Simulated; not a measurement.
Level of theory: DFT PBE, scalar-relativistic, plane waves, PAW. Settings: cutoff 420 eV, Γ-centred meshes spaced at most about 0.3 Å⁻¹, and about 0.25 Å⁻¹ or finer for metals (2π included), Gaussian smearing. No spin polarisation.

Each guess is relaxed in cell and atoms at zero pressure, on a coarse mesh first where it starts far from rest and then on a converged one. The steps can't lower the symmetry of the start, but it can rise. Energies are static (0 K, no zero-point motion).

Two unrelaxed guesses for WSe3:

A.

```
CELL_PARAMETERS angstrom
5.30497 0.00000 0.00000
-2.65248 4.59424 0.00000
0.00000 0.00000 9.45063
ATOMIC_POSITIONS crystal
W 0.33333 0.66667 0.25000
W 0.66667 0.33333 0.75000
Se 0.00000 0.00000 0.25000
Se 0.00000 0.00000 0.75000
Se 0.33333 0.66667 0.58022
Se 0.66667 0.33333 0.08022
Se 0.66667 0.33333 0.41978
Se 0.33333 0.66667 0.91978
```

B.

```
CELL_PARAMETERS angstrom
3.57724 0.00000 0.00000
0.00000 3.57724 0.00000
0.00000 0.00000 8.29735
ATOMIC_POSITIONS crystal
W 0.50000 0.50000 0.50000
Se 0.00000 0.00000 0.28836
Se 0.00000 0.00000 0.71164
Se 0.00000 0.00000 0.00000
```

Question: Which guess leads to the lower structure, and by how much?

Answer: B ends lower, by 0.35 eV/atom. A: P6_3/mmc at 28.8 Å³/atom → P6_3/mmc (anti-Na3As type) at 19.0 Å³/atom; B: P4/mmm at 26.5 Å³/atom → P4/mmm at 24.3 Å³/atom. Counting Se atoms around W (those within 1.25 times the shortest such distance or 1.15 times the sum of covalent radii; a plus sign parts nearer from farther groups), the end of A has W 5+6 and the end of B has W 8. End of A. Conventional cell: a = 4.623 Å, c = 8.216 Å. Around W lie 5 Se at 2.67–2.72 Å and 6 Se at 3.01 Å; around Se on a site of symmetry -6m2 lie 3 W at 2.67 Å and 6 Se at 3.01 Å; Se on a site of symmetry 3m has 1 W at 2.72 Å, 1 Se at 2.78 Å, 6 Se at 2.98–3.01 Å and 3 W at 3.01 Å. End of B. Conventional cell: a = 3.026 Å, c = 10.624 Å. W is surrounded by 8 Se at 2.66 Å and 4 W at 3.03 Å; Se on a site of symmetry 4mm has 4 W at 2.66 Å and 5 Se at 3.03–3.15 Å; Se on a site of symmetry 4/mmm is surrounded by 4 Se at 3.03 Å.

Ends held by symmetry can be saddle points. Neither end is the lowest form computed: that has space group Pmmn (No. 59) and lies 294 meV/atom below the better end. Even the lowest of the cells shown lies +0.04 eV/atom against the elements. No dispersion correction is applied, so the spacing and binding between layers, chains or molecules are poorly described (P4/mmm), and this can change margins and order among such cells. These runs have no spin–orbit coupling, which can matter for W.

Some structure types and database cells were kept out of the candidates from the start, so a known form may be missing.
